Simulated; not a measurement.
## BaZrO$_{3}$ (Pm-3m) at 4 levels of theory

One geometry, relaxed with PBE; plane waves with PAW potentials, scalar-relativistic unless the row names spin-orbit coupling. No spin polarisation but for the spin–orbit row. Gaps are the least over mesh and band path; pressure is positive in compression, and isn't given for hybrids.

```cif
data_structure
_symmetry_space_group_name_H-M 'Pm-3m'
_symmetry_Int_Tables_number 221
_cell_length_a 4.2274
_cell_length_b 4.2274
_cell_length_c 4.2274
_cell_angle_alpha 90.000
_cell_angle_beta 90.000
_cell_angle_gamma 90.000
_cell_volume 75.54
loop_
_atom_site_label
_atom_site_type_symbol
_atom_site_symmetry_multiplicity
_atom_site_Wyckoff_symbol
_atom_site_fract_x
_atom_site_fract_y
_atom_site_fract_z
_atom_site_occupancy
Ba1 Ba 1 b 0.50000 0.50000 0.50000 1
Zr1 Zr 1 a 0.00000 0.00000 0.00000 1
O1 O 3 d 0.50000 0.00000 0.00000 1
```

```tsv
level	cutoff (eV)	k mesh	gap (eV)	pressure (GPa)
PBE	420	6×6×6	3.18	0.0
r2SCAN	500	6×6×6	3.69	-2.5
HSE06	420	4×4×4	4.64	-
PBE with spin-orbit coupling	420	6×6×6	3.15	0.0
```

Spin-orbit coupling matters for the bands of heavy elements and enters only rows that name it.

The cell was reached from a generator's guess, though it ends in a space group that the part of the Crystallography Open Database at hand lists for this formula.

Wall times, where recorded: PBE cell relaxation (2 runs, 5 to 10 atoms), 14 to 20 s each; PBE single point (5 atoms), 44 s; r2SCAN single point (5 atoms), 52 s; PBE single point with spin-orbit coupling (5 atoms), 56 s; HSE06 single point (5 atoms), 6.8 min. They ran on one thread of Intel Xeon at 2.7 GHz. Each time covers all that its run computed. The hosts were shared, so the times are rough. The program was a development build.
